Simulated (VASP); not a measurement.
**V3O: relaxation of cell and atoms with PBE**

V3O:

```
V O
1.0
     3.61151    0.00000    0.00000
     0.00000    3.61151    0.00000
     0.00000    0.00000    3.61151
V O
3 1
Direct
  0.50000 0.00000 0.50000
  0.00000 0.50000 0.50000
  0.50000 0.50000 0.00000
  0.00000 0.00000 0.00000
```

The cell was built by a generator and needn't be a form met in nature.

The cell isn't the ideal one: species swapped into the NbZn3 type (Pm-3m, No. 221).

```yaml
Program: VASP 6.6.1
Task: relaxation of cell and atoms
Functional: PBE
Potentials_or_basis: VASP PAW PBE potentials, release 64 (V_sv, O)
Cutoff: 600 eV
k_mesh: 12 × 12 × 12
Occupations: gaussian, width 0.1 eV
Spin: no spin polarisation
Dipole_correction: no
Further_INCAR_settings: ALGO = Normal; EDIFF = 1e-06; IBRION = 2; EDIFFG = -0.01; NSW = 100; ISIF = 3
```

```yaml
Relaxed_volume: 11.75 Å³/atom
Relaxed_cell: a = 3.609 Å, b = 3.609 Å, c = 3.609 Å, α = 90.00°, β = 90.00°, γ = 90.00°
Space_group_after_relaxing_to_0.05_Å: Pm-3m (No. 221)
Energy_gained_by_relaxing: 0.0 meV/atom
Ionic_steps: 3
Pressure_after_relaxing: 0.0 GPa
Band_gap_on_the_k_mesh: none (metal or under the smearing width)
```

The path:
```csv
step,energy change (eV),largest force (eV/Å),pressure (GPa),volume (Å³)
1,0.0000,0.0000,-0.34,47.10
2,-0.0001,0.0000,0.22,46.93
3,-0.0001,0.0000,-0.01,47.01
```

Final structure:
```yaml
crystal:
  lattice:
    - [3.60896, 0.00000, 0.00000]
    - [0.00000, 3.60896, 0.00000]
    - [0.00000, 0.00000, 3.60896]
  atoms:
    - { symbol: V, position: [0.50000, 0.00000, 0.50000] }
    - { symbol: V, position: [0.00000, 0.50000, 0.50000] }
    - { symbol: V, position: [0.50000, 0.50000, 0.00000] }
    - { symbol: O, position: [0.00000, 0.00000, 0.00000] }
```

Levels at points of the mesh, in eV from the Fermi level:
```tsv
k point	band 20	band 21	band 22	band 23	band 24	band 25	band 26	band 27
(0.00, 0.00, 0.00)	-2.32	-2.32	-2.32	-1.99	1.51	1.51	1.51	2.85
(0.50, 0.00, 0.00)	-0.49	-0.19	-0.06	-0.06	0.38	0.38	0.76	1.29
(0.50, 0.50, 0.00)	-1.19	0.11	0.11	0.58	0.84	0.84	1.11	1.66
(0.50, 0.50, 0.50)	-1.02	-0.14	-0.14	-0.14	1.43	1.43	1.43	1.43
```

Run time: 3 min on 1 thread of Intel(R) Xeon(R) Platinum 8488C (Sapphire Rapids), with other jobs on the host, peak memory 0.24 GiB.

Caveat: an odd number of electrons without spin polarisation forces a metal; a magnetic or distorted state may lie lower; the run has no spin polarisation; semilocal functionals often make such compounds metallic where correlation or magnetic order opens a gap, which also shifts bond lengths.
